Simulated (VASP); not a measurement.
## From VASP inputs to the unnamed code: CsBr (strained rocksalt)

INCAR

```
LASPH = .TRUE.
PREC = Accurate
NELM = 120
NBANDS = 15
ENCUT = 520
IBRION = -1
METAGGA = R2SCAN
ISIF = 2
SIGMA = 0.01
LCHARG = .FALSE.
LREAL = .FALSE.
EDIFF = 1E-7
LWAVE = .FALSE.
ISMEAR = 0
ALGO = Normal
NSW = 0
```

KPOINTS

```
KPOINTS created by Atomic Simulation Environment
0
Gamma
6 6 6
0 0 0
```

KPOINTS_OPT

```
special points
6
Reciprocal
0.0000000000 0.0000000000 0.0000000000 1
0.5000000000 0.0000000000 0.5000000000 1
0.6250000000 0.2500000000 0.6250000000 1
0.3750000000 0.3750000000 0.7500000000 1
0.5000000000 0.5000000000 0.5000000000 1
0.5000000000 0.2500000000 0.7500000000 1
```

POSCAR

```
Cs Br
 1.0000000000000000
     0.0000000000000000    3.5095860931999998    3.5095860931999998
     3.5095860931999998    0.0000000000000000    3.5095860931999998
     3.5095860931999998    3.5095860931999998    0.0000000000000000
 Cs  Br
   1   1
Cartesian
  0.0000000000000000  0.0000000000000000  0.0000000000000000
  3.5095860931999998  3.5095860931999998  3.5095860931999998
```

VASP ran with the recommended PBE PAW datasets (16 valence electrons in the cell).

**Question.** Write an unnamed-code input for this cell and level of theory.

**Answer.** 

```yaml
crystal:
  lattice:
    - [0.0, 3.5095860932, 3.5095860932]
    - [3.5095860932, 0.0, 3.5095860932]
    - [3.5095860932, 3.5095860932, 0.0]
  atoms:
    - { symbol: Cs, position: [0.0, 0.0, 0.0] }
    - { symbol: Br, position: [0.5, 0.5, 0.5] }
kpoints:
  mp_grid: { grid: [6, 6, 6] }
  band_path:
    path:
      - [0.0, 0.0, 0.0]
      - [0.5, 0.0, 0.5]
      - [0.625, 0.25, 0.625]
      - [0.375, 0.375, 0.75]
      - [0.5, 0.5, 0.5]
      - [0.5, 0.25, 0.75]
    npoints: 1
hamiltonian:
  xc: r2scan
scf:
  occupations: { method: fixed }
  n_extra_bands: 4
output:
  forces: true
  stress: true
  eigenvalues: true
```

Other inputs would serve too.

```json
{"": "gap between bands v and c", "VASP": "5.21 eV", "unnamed code": "5.23 eV"}
{"": "least direct gap", "VASP": "5.23 eV", "unnamed code": "5.25 eV"}
{"": "pressure", "VASP": "2.1 GPa", "unnamed code": "2.1 GPa"}
```

Each program uses its own PAW datasets. VASP's cell holds 16 valence electrons and the unnamed code's 16. The unnamed code's stress includes a Pulay correction; VASP's doesn't.

Cost: the r2SCAN single point behind this (2 atoms in its input) needed 47 s on one MPI rank of Intel Xeon 6975P-C. The command was `mpirun -np 1 vasp_std`. The host was shared with other jobs, which can slow a run.
